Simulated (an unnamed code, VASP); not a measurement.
## GeF2 in two plane-wave programs

Aim: how closely do two programs agree when they are given the same cell, functional and k mesh? The cell is generated by rule, not measured, and may not be a known phase. The cell is taken from a series of runs on this material, whose earlier steps may have relaxed, scaled, displaced or heated it; both programs get it as it stands.

Method: plane waves, with VASP 6.6.1 beside it; PBE, in the unnamed code.

The structure was built from a prototype and need not be the compound's stable phase.

### Step 1. The starting structure

Symmetry: P2_1/c, No. 14, monoclinic system. Conventional cell: a = 6.328 Å, b = 5.239 Å, c = 6.328 Å, α = 90.00°, β = 111.77°, γ = 90.00°. Nearest to Ge lie 6 F at 2.20 to 2.34 Å. Nearest to F lie 3 Ge at 2.20 to 2.34 Å. Nearest to F lie 3 Ge at 2.25 to 2.29 Å. Farther neighbours and most contacts between anions are not listed.

### Step 2. VASP: single point, PBE, pair 1

With cell and atoms fixed, the geometry can't cause a difference; cores, projectors, grids and the points listed under the comparison can.

Lines of VASP's logs that name or quote its potential files are left out.

Input file INCAR:

```
SYSTEM = GeF2
PREC = Accurate
ENCUT = 600
EDIFF = 1E-06
NELM = 120
ISMEAR = 0
SIGMA = 0.02
LREAL = .FALSE.
ALGO = Normal
GGA = PE
NBANDS = 69
LORBIT = 11
LWAVE = .FALSE.
LCHARG = .FALSE.
ISIF = 2
LASPH = .TRUE.
GGA_COMPAT = .FALSE.
EFERMI = MIDGAP
KPAR = 2
```

Input file POSCAR:

```
GeF2
1.0
   -5.2390464767      0.0000000000      0.0000000000
    0.0000000000     -5.2390464767     -3.5488479333
    0.0000000000     -5.2390464767      3.5488479333
Ge F
4 8
Direct
    0.9983688000      0.5007984025      0.4983055525
    0.0016312000      0.9992015975      0.0016944475
    0.4983688000      0.9992015975      0.5016944475
    0.5016312000      0.5007984025      0.9983055525
    0.7016333518      0.3534756703      0.3485333399
    0.6923121892      0.8434971002      0.8484394306
    0.2983666482      0.1465243297      0.1514666601
    0.3076878108      0.6565028998      0.6515605694
    0.2016333518      0.1465243297      0.6514666601
    0.1923121892      0.6565028998      0.1515605694
    0.8076878108      0.8434971002      0.3484394306
    0.7983666482      0.3534756703      0.8485333399
```

Input file KPOINTS:

```
Automatic mesh
0
Gamma
4 4 4
0 0 0
```

Potentials, in the order of the species: Ge_d and F (PBE family, release 64).

On the command line:

```console
$ mpirun -np 2 vasp_std
```

Numbers of over 12 decimals in the logs are rounded to 6 here.

What it wrote:

```text
[banner, memory and clock lines left out]
running    2 mpi-ranks, on    1 nodes
 distrk:  each k-point on    1 cores,    2 groups
 distr:  one band on    1 cores,    1 groups

 POSCAR found type information on POSCAR GeF
 POSCAR found :  2 types and      12 ions
 LDA part: xc-table for (Slater+PW92), standard interpolation
 POSCAR, INCAR and KPOINTS ok, starting setup
 FFT: planning ... GRIDC
 FFT: planning ... GRID_SOFT
 FFT: planning ... GRID
 WAVECAR not read
 entering main loop
       N       E                     dE             d eps       ncg     rms          rms(c)
DAV:   1     0.200150401564E+04    0.20015E+04   -0.54254E+04  5902   0.398E+03
DAV:   2     0.424877783880E+03   -0.15766E+04   -0.14671E+04  4380   0.128E+03
DAV:   3    -0.912970355270E+01   -0.43401E+03   -0.41241E+03  4603   0.321E+02
DAV:   4    -0.606829987533E+02   -0.51553E+02   -0.50521E+02  4843   0.123E+02
DAV:   5    -0.625194707879E+02   -0.18365E+01   -0.18233E+01  4506   0.241E+01    0.148E+01
DAV:   6    -0.560818231170E+02    0.64376E+01   -0.22721E+01  5538   0.352E+01    0.508E+00
DAV:   7    -0.561281424478E+02   -0.46319E-01   -0.22118E+00  4480   0.638E+00    0.295E+00
DAV:   8    -0.561134222848E+02    0.14720E-01   -0.35193E-01  4542   0.379E+00    0.662E-01
DAV:   9    -0.561122404364E+02    0.11818E-02   -0.54309E-02  6051   0.190E+00    0.193E-01
DAV:  10    -0.561148615422E+02   -0.26211E-02   -0.60165E-03  4733   0.527E-01    0.632E-02
DAV:  11    -0.561149661299E+02   -0.10459E-03   -0.60103E-04  5368   0.177E-01    0.206E-02
DAV:  12    -0.561149738131E+02   -0.76832E-05   -0.75843E-05  5092   0.685E-02    0.190E-02
DAV:  13    -0.561149726449E+02    0.11683E-05   -0.15667E-05  4561   0.363E-02    0.272E-03
DAV:  14    -0.561149726490E+02   -0.40873E-08   -0.40519E-06  3555   0.121E-02
   1 F= -.56114973E+02 E0= -.56114973E+02  d E =0.000000E+00
```

From OUTCAR (step 2):

```text
ion  position               nearest neighbor table
   1  0.998  0.501  0.498-   5 2.20  11 2.25  10 2.28   8 2.29  12 2.31   9 2.34
   2  0.002  0.999  0.002-   7 2.20  10 2.25  11 2.28   6 2.29   9 2.31  12 2.34
   3  0.498  0.999  0.502-   9 2.20   8 2.25   6 2.28  11 2.29   7 2.31   5 2.34
   4  0.502  0.501  0.998-  12 2.20   6 2.25   8 2.28  10 2.29   5 2.31   7 2.34
   5  0.702  0.353  0.349-   1 2.20   4 2.31   3 2.34
   6  0.692  0.843  0.848-   4 2.25   3 2.28   2 2.29
   7  0.298  0.147  0.151-   2 2.20   3 2.31   4 2.34
   8  0.308  0.657  0.652-   3 2.25   4 2.28   1 2.29
   9  0.202  0.147  0.651-   3 2.20   2 2.31   1 2.34
  10  0.192  0.657  0.152-   2 2.25   1 2.28   4 2.29
  11  0.808  0.843  0.348-   1 2.25   2 2.28   3 2.29
  12  0.798  0.353  0.849-   4 2.20   1 2.31   2 2.34

  LATTYP: Found a base centered orthorhombic cell.
 ALAT       =     7.0976958666
 B/A-ratio  =     1.4762668266
 C/A-ratio  =     0.7381334133

 Subroutine GETGRP returns: Found  4 space group operations
 (whereof  1 operations were pure point group operations)

The static configuration has the point symmetry C_1 .
 The point group associated with its full space group is C_2h.

 Found     30 irreducible k-points:

   k-points           NKPTS =     30   k-points in BZ     NKDIM =     30   number of bands    NBANDS=     69

   dimension x,y,z NGX =    42 NGY =   54 NGZ =   54
   dimension x,y,z NGXF=    84 NGYF=  108 NGZF=  108

   ENCUT  =  600.0 eV  44.10 Ry    6.64 a.u.  10.46 12.64 12.64*2*pi/ulx,y,z

   NELECT =     112.0000    total number of electrons

 k-points in reciprocal lattice and weights: Automatic mesh
   0.00000000  0.00000000  0.00000000       0.016
   0.25000000  0.00000000  0.00000000       0.031
   0.50000000  0.00000000  0.00000000       0.016
   0.00000000  0.25000000  0.00000000       0.031
   0.00000000 -0.00000000 -0.25000000       0.031
   0.25000000  0.25000000  0.00000000       0.062
  -0.25000000 -0.00000000 -0.25000000       0.062
   0.50000000  0.25000000  0.00000000       0.031
   0.50000000 -0.00000000 -0.25000000       0.031
[...]
0.25000000  0.50000000  0.50000000       0.031
   0.50000000  0.50000000  0.50000000       0.016

 average (electrostatic) potential at core
       1 -77.8455       2 -77.8455       3 -77.8455       4 -77.8455       5 -77.8376
       6 -77.8798       7 -77.8376       8 -77.8798       9 -77.8376      10 -77.8798
      11 -77.8798      12 -77.8376

 E-fermi :   2.4604

 k-point     1 :       0.0000    0.0000    0.0000
  band No.  band energies     occupation
    ...
     52      -2.1801      2.00000
     53      -1.9043      2.00000
     54       0.4381      2.00000
     55       0.4461      2.00000
     56       0.8619      2.00000
     57       3.9615      0.00000
     58       3.9628      0.00000
     59       4.3788      0.00000
     60       4.3841      0.00000
     61       6.4945      0.00000
    ...

 k-point     2 :       0.2500    0.0000    0.0000
  band No.  band energies     occupation
    ...
     52      -2.0106      2.00000
     53      -1.8293      2.00000
     54       0.0812      2.00000
     55       0.0988      2.00000
     56       0.4125      2.00000
     57       4.2169      0.00000
     58       4.2249      0.00000
     59       4.8846      0.00000
     60       4.8880      0.00000
     61       6.4737      0.00000
    ...

 k-point     3 :       0.5000    0.0000    0.0000
  band No.  band energies     occupation
    ...
     52      -2.1379      2.00000
     53      -0.7016      2.00000
     54      -0.7016      2.00000
     55      -0.2119      2.00000
     56      -0.2119      2.00000
     57       4.5332      0.00000
     58       4.5332      0.00000
     59       5.8188      0.00000
     60       5.8188      0.00000
     61       6.0936      0.00000
    ...

  Total       -0.1714554     -0.1820203     -0.1759666      0.0000000      0.0203714      0.0000000
  in kB       -1.4100674     -1.4969539     -1.4471681      0.0000000      0.1675369      0.0000000
  external PRESSURE =      -1.4513965 kB  Pullay stress =       0.0000000 kB

  energy-cutoff  :      600.00
  volume of cell :      194.81
      direct lattice vectors                 reciprocal lattice vectors
    -5.239046477  0.000000000  0.000000000    -0.190874428  0.000000000  0.000000000
     0.000000000 -5.239046477 -3.548847933     0.000000000 -0.095437214 -0.140890793
     0.000000000 -5.239046477  3.548847933     0.000000000 -0.095437214  0.140890793

 POSITION                                       TOTAL-FORCE (eV/Angst)
 -----------------------------------------------------------------------------------
     -5.23050     -5.23435     -0.00885         0.093663      0.051840     -0.095626
     -0.00855     -5.24374     -3.54000        -0.093663     -0.051840      0.095626
     -2.61098     -7.86326     -1.76558         0.093663     -0.051840      0.095626
     -2.62807     -7.85388      1.76558        -0.093663      0.051840     -0.095626
     -3.67589     -3.67786     -0.01754        -0.076895     -0.082635     -0.053347
     -3.62706     -8.86413      0.01754         0.064444      0.070859      0.054409
     -1.56316     -1.56119      0.01754         0.076895      0.082635      0.053347
     -1.61199     -6.85301     -0.01754        -0.064444     -0.070859     -0.054409
     -1.05637     -4.18071      1.79196        -0.076895      0.082635      0.053347
     -1.00753     -4.23348     -1.79196         0.064444     -0.070859     -0.054409
     -4.23151     -6.24461     -1.75688        -0.064444      0.070859      0.054409
     -4.18268     -6.29738      1.75688         0.076895     -0.082635     -0.053347
 -----------------------------------------------------------------------------------
    total drift:                               -0.000000      0.000000      0.000000

  FREE ENERGIE OF THE ION-ELECTRON SYSTEM (eV)
  ---------------------------------------------------
  free  energy   TOTEN  =       -56.1149726490 eV

  energy  without entropy=      -56.1149726490  energy(sigma->0) =      -56.11497265

 total charge
# of ion       s       p       d       tot
------------------------------------------
    1        1.461   0.400  10.040  11.901
    2        1.461   0.400  10.040  11.901
    3        1.461   0.400  10.040  11.901
    4        1.461   0.400  10.040  11.901
    5        1.742   4.308   0.000   6.050
    6        1.742   4.308   0.000   6.051
    7        1.742   4.308   0.000   6.050
    8        1.742   4.308   0.000   6.051
    9        1.742   4.308   0.000   6.050
   10        1.742   4.308   0.000   6.051
   11        1.742   4.308   0.000   6.051
   12        1.742   4.308   0.000   6.050
--------------------------------------------------
tot         19.782  36.065  40.160  96.007

[... 3 further parts left out ...]
```

The run ends at a pressure of -0.15 GPa, with forces up to 0.14 eV/Å.

### Step 3. The unnamed code: single point, PBE, pair 1

The unnamed code runs on its default PAW (the set named soft_2) files.

The same cell, functional, mesh and smearing now go to the unnamed code, which takes its cutoff from its data sets.

Input file input.yaml:

```yaml
crystal:
  lattice:
    - [-5.2390464767, 0.0, 0.0]
    - [0.0, -5.2390464767, -3.5488479333]
    - [0.0, -5.2390464767, 3.5488479333]
  atoms:
    - { symbol: Ge, position: [-0.0016312, 0.5007984025, 0.4983055525] }
    - { symbol: Ge, position: [0.0016312, -0.0007984025, 0.0016944475] }
    - { symbol: Ge, position: [0.4983688, 0.9992015975, 0.5016944475] }
    - { symbol: Ge, position: [0.5016312, 0.5007984025, -0.0016944475] }
    - { symbol: F, position: [0.7016333518, 0.3534756703, 0.3485333399] }
    - { symbol: F, position: [0.6923121892, 0.8434971002, 0.8484394306] }
    - { symbol: F, position: [0.2983666482, 0.1465243297, 0.1514666601] }
    - { symbol: F, position: [0.3076878108, 0.6565028998, 0.6515605694] }
    - { symbol: F, position: [0.2016333518, 0.1465243297, 0.6514666601] }
    - { symbol: F, position: [0.1923121892, 0.6565028998, 0.1515605694] }
    - { symbol: F, position: [0.8076878108, 0.8434971002, 0.3484394306] }
    - { symbol: F, position: [0.7983666482, 0.3534756703, 0.8485333399] }
kpoints:
  mp_grid: { grid: [4, 4, 4] }
hamiltonian:
  xc: pbe
scf:
  occupations: { method: gaussian, width: 0.02 }
output:
  forces: true
  stress: true
  eigenvalues: true
```

On the command line:

```console
$ dft run input.yaml --threads 8 --pin off --max-ram 14336MiB --backend cpu --events-out ev --progress --plain --runs-dir out
```

What it wrote:

```text
Engine: dft, aarch64-unknown-linux-gnu
Pseudopotentials: kind: paw
Pseudopotential: Ge, paw, valence charge 14, recommended cutoff 420 eV (normal), Ge.paw
Pseudopotential: F, paw, valence charge 7, recommended cutoff 420 eV (normal), F.paw
Functional definition: PBE
  parameter kappa = 0.804
  parameter beta = 0.066725
  exchange = pbe_x(kappa = kappa, mu = beta*pi^2/3)
  correlation = pbe_c(beta = beta)
Crystal: 12 atoms, lattice volume = 194.815 Å³
Basis set: ecut = 420 eV, 3815 PW (Γ), exchange–correlation on 72×90×90 points (8 copies of the dense FFT grid, shifted against one another)
Bands: 68, of which v1, the nominal top of the filled ones, is band 56 counted from 1 (55 counted from 0)
Symmetry: 4 space group operations
Space group: P21/c (ITA 14), of the structure as read, at distance tolerance 5.8e-5 Å
k-points: 30 of 64
Non-local potential: Ge, projectors of the file, l = 0: 2, l = 1: 2, l = 2: 3, l = 3: 1
Non-local potential: F, projectors of the file, l = 0: 2, l = 1: 2, l = 2: 1
PAW form: soft (Blöchl's): semilocal exchange-correlation on the pseudo side does not see the compensation charge
PAW one-centre angular grid: Ge, 590 points (default); XC on 64 Gauss nodes
PAW one-centre angular grid: F, 110 points (default); XC on 64 Gauss nodes
Initial density: superposition of atomic densities (neutral atoms: chi_scale 0, normalization atom), corrected by the library's trained network
Initial wavefunctions: pseudopotential atomic-orbital guess
Functional: x = pbe(κ = 0.804, μ = 0.219515), c = pbe(β = 0.066725)
SCF iter   1: F=—  HF=-23648.023571 eV  |F-HF|=—  |Δ(HF+E_count)|=         —  Δρ=2.90e-3  dr2=5.89e-3  ethr=1.77e-3  ⟨swp⟩=5.5  Hψ=7101  notcnv=0  defer=2
preconditioner: auto → Resta (q_TF=auto, 2.488 Å⁻¹)  ε∞=3.2  [insulator: Δε(μ)=3.026 eV  Ē_g=19.026 eV  σ=0.020 eV  W_gap=1.00  n_scr=54 (ndim 8)  ℏωp=28.2 eV  f_vac=0.196  D(μ)=0.00/eV (n_scr^D=0)  ε∞_Penn≈3.2]
SCF iter   2: F=—  HF=-23648.023591 eV  |F-HF|=—  |Δ(HF+E_count)|=   2.03e-5  Δρ=1.51e-3  dr2=1.09e-3  ethr=5.26e-6  ⟨swp⟩=2.0  Hψ=4221  notcnv=0  defer=189
SCF iter   3: F=—  HF=-23648.024071 eV  |F-HF|=—  |Δ(HF+E_count)|=   4.80e-4  Δρ=6.75e-4  dr2=2.83e-4  ethr=9.71e-7  ⟨swp⟩=2.0  Hψ=3487  notcnv=0  defer=99
automatic band count: iteration 3 solves 65 bands in place of 68: the levels show a gap, and the empty bands left out lie too high to hold charge; the band table lists the bands solved (type scf.n_extra_bands for more)
SCF iter   4: F=—  HF=-23648.024414 eV  |F-HF|=—  |Δ(HF+E_count)|=   3.43e-4  Δρ=1.32e-4  dr2=2.46e-5  ethr=2.53e-7  ⟨swp⟩=2.0  Hψ=2691  notcnv=0  defer=99
SCF iter   5: F=—  HF=-23648.024496 eV  |F-HF|=—  |Δ(HF+E_count)|=   8.19e-5  Δρ=6.87e-5  dr2=7.85e-6  ethr=2.20e-8  ⟨swp⟩=2.0  Hψ=3531  notcnv=0  defer=99
SCF iter   6: F=—  HF=-23648.024505 eV  |F-HF|=—  |Δ(HF+E_count)|=   9.48e-6  Δρ=2.45e-5  dr2=1.01e-6  ethr=7.01e-9  ⟨swp⟩=2.0  Hψ=2673  notcnv=0  defer=99
SCF iter   7: F=—  HF=-23648.024507 eV  |F-HF|=—  |Δ(HF+E_count)|=   1.27e-6  Δρ=1.71e-5  dr2=3.87e-7  ethr=9.01e-10  ⟨swp⟩=2.0  Hψ=3531  notcnv=0  defer=99
SCF iter   8: F=-23648.024507 eV  HF=-23648.024507 eV  |F-HF|=1.25e-8  |Δ(HF+E_count)|=   1.73e-8  Δρ=3.79e-6  dr2=1.99e-8  ethr=8.93e-11  ⟨swp⟩=6.2  Hψ=8124  notcnv=0
SCF 1 converged in 8 iterations: F = -23648.024507 eV  dr2 = 1.99e-8
  greatest PAW one-centre occupation: 0.999 electrons in one spin orbital (limit 2), on the Ge atom at site 3 (counted from 0), in its partial waves of l = 2
SCF converged after 8 iterations
Free energy (F): -23648.024507 eV
Harris-Foulkes:  -23648.024507 eV  (|F-HF|=1.25e-8)
Internal energy: -23648.024507 eV  (E = F + TS)
E sigma→0 (E₀):  -23648.024507 eV
Fermi energy:    5.181000 eV
--- Per-component energies (eV) ---
  E_band       = -1139.662463
  E_kinetic    = 2074.808938
  E_local      = -15112.714599  (includes V_loc(G=0)·N_el)
  E_nonlocal   = 2229.271098
  E_hartree    = 6224.066220
  E_xc         = -936.135294
  E_vxc        = -1068.351312  (∫ρ·V_xc dr)
  E_paw        = -9645.257187  (= ΣΔE_a)
  E_vpaw       = -1710.836660  (= ΣTr[D̂ρ^β])
  E_aug_tail   = 0.017821  (compensation charges beyond the density's cutoff)
  E_ewald      = -8482.081502
  E_smearing   = -0.000000  (= −TS)
  E_closure    = 0.000000  (closes the sum)
  Σ components = -23648.024507   (vs F -23648.024507, Δ=0.00e0)
--- Forces (eV/Å), atoms counted from 1 ---
  atom   1  Ge     0.10435627     0.05776695    -0.10874905
  atom   2  Ge    -0.10435627    -0.05776695     0.10874905
  atom   3  Ge     0.10435627    -0.05776695     0.10874905
  atom   4  Ge    -0.10435627     0.05776695    -0.10874905
  atom   5  F     -0.08416270    -0.09051154    -0.05600322
  atom   6  F      0.07173121     0.07817260     0.05715687
  atom   7  F      0.08416270     0.09051154     0.05600322
  atom   8  F     -0.07173121    -0.07817260    -0.05715687
  atom   9  F     -0.08416270     0.09051154     0.05600322
  atom  10  F      0.07173121    -0.07817260    -0.05715687
  atom  11  F     -0.07173121     0.07817260     0.05715687
  atom  12  F      0.08416270    -0.09051154    -0.05600322
  max |Σ_I F_I| component: 1.39e-17 eV/Å
--- Stress (GPa, compression-positive) ---
        0.078280       0.000000       0.000000
        0.000000       0.068002       0.014807
        0.000000       0.014807       0.044662
  P = ⅓ Tr σ = 0.0636 GPa (0.636 kbar)
--- Band table (eV; the first three rows and the last of 30) ---
  k-point 0: bands = [... 52 lower, 0.8062, 3.1539, 3.1618, 3.5790, 6.6864, 6.6878, 7.1034, 7.1089, ... 5 higher]
  k-point 1: bands = [... 52 lower, 0.7689, 2.7500, 3.2267, 3.5262, 7.0562, 7.0693, 7.3916, 7.4865, ... 5 higher]
  k-point 2: bands = [... 52 lower, 1.7934, 1.7934, 3.3888, 3.3888, 7.7430, 7.7430, 7.8669, 7.8669, ... 5 higher]
  k-point 29: bands = [... 52 lower, 2.2240, 2.2240, 3.1592, 3.1592, 6.8732, 6.8732, 7.1068, 7.1068, ... 5 higher]
```

Run time: 2.9 s. Hardware: 8 threads of Arm Neoverse V2, shared host; peak memory 0.98 GiB.

The column dr2 measures how far the density is from self-consistency, as an energy; F and HF (Harris–Foulkes) agree once it is small.

The run ends at a pressure of 0.06 GPa, with forces up to 0.16 eV/Å.

### Step 4. Side by side

Known differences besides the potentials themselves: the cutoff is 420 eV in the unnamed code and 600 eV in VASP. Total energies have different zeros and are not compared.

Both answers:

| quantity | unnamed code | VASP | difference |
| --- | --- | --- | --- |
| pressure (GPa) | 0.06 | -0.15 | +0.21 |
| gap on the k mesh (eV) | 3.011 | 3.002 | +0.009 |

Forces on 7 of the 12 atoms, those with the largest forces and the largest differences (eV/Å; atoms numbered as in POSCAR):

| atom | unnamed code x, y, z | VASP x, y, z |
| --- | --- | --- |
| Ge1 | 0.104, 0.058, -0.109 | 0.094, 0.052, -0.096 |
| Ge2 | -0.104, -0.058, 0.109 | -0.094, -0.052, 0.096 |
| Ge3 | 0.104, -0.058, 0.109 | 0.094, -0.052, 0.096 |
| Ge4 | -0.104, 0.058, -0.109 | -0.094, 0.052, -0.096 |
| F7 | 0.084, 0.091, 0.056 | 0.077, 0.083, 0.053 |
| F9 | -0.084, 0.091, 0.056 | -0.077, 0.083, 0.053 |
| F12 | 0.084, -0.091, -0.056 | 0.077, -0.083, -0.053 |

The forces differ by 7.9 meV/Å r.m.s., which is 10.7 % of the r.m.s. force of 0.073 eV/Å (both taken over all components). A gap on the mesh is an upper bound, since the band edges may lie between its points.

(Continued in part 2 of 2.)

[Lines on the potential files, build, host, timing and source positions are cut from VASP's logs without a mark.]

[Logs are printed without paths, hosts, clocks, repeated set-up lines and the standing remarks that a program may print on its own settings, such as how far it seeks lower states.]

[Hosts, paths, dates, database ids (printed as entryN), source tags and the programs' standing remarks are cut or masked in the printed files.]

[VASP runs that did not converge can be left out without a line of their own.]
